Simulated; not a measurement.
Two states of GdSi$_{2}$Ag$_{2}$

```
Gd Ag Si
1.0
     4.16626    4.16626    0.00000
    -4.16626    4.16626    0.00000
     2.08313    2.08313   -5.47954
Gd Ag Si
2 4 4
Direct
  0.00000 0.00000 0.00000
  0.50000 0.50000 0.00000
  0.00000 0.75000 0.50000
  0.50000 0.25000 0.50000
  0.00000 0.25000 0.50000
  0.50000 0.75000 0.50000
  0.37500 0.00000 0.25000
  0.87500 0.50000 0.25000
  0.12500 0.50000 0.75000
  0.62500 0.00000 0.75000
```

Method: PBE, with U = 8.11 eV and J = 0.66 eV on Gd f (all-electron-ortho-atomic projectors); PAW, plane waves to 420 eV, 4×4×4 Γ-centred mesh, cold occupations (width 0.0184 eV), atoms fixed.

State A: Gd1 up, Gd2 up (collinear spin). State B: Gd1 up, Gd2 down (collinear spin).

Task: Which state is lower, and how do they differ?

Result: State A is lower by 1.1 meV an atom at zero smearing. So small a gap isn't resolved on this mesh where a state is a metal.

```
state  free energy (meV/atom)  largest moment in a small sphere (μB)  net moment (μB/cell)  gap on mesh (eV)  pressure (GPa)  largest force (eV/Å)
    A                     0.0                                   7.16                 14.50             metal             1.9                  2.52
    B                     1.1                                   7.13                  0.00             metal             1.9                  2.51
```

Origin: a known structure type with other elements, at an estimated volume, so it need not be a known compound. Caveats: the k mesh is coarse if the cell is a metal; atoms or cell far from equilibrium.

Timing: of two timed runs behind this (inputs of 10 atoms), the shorter took 46 s of wall time and the longer 71 s, on 2 threads (processor not recorded). The program was a development build.
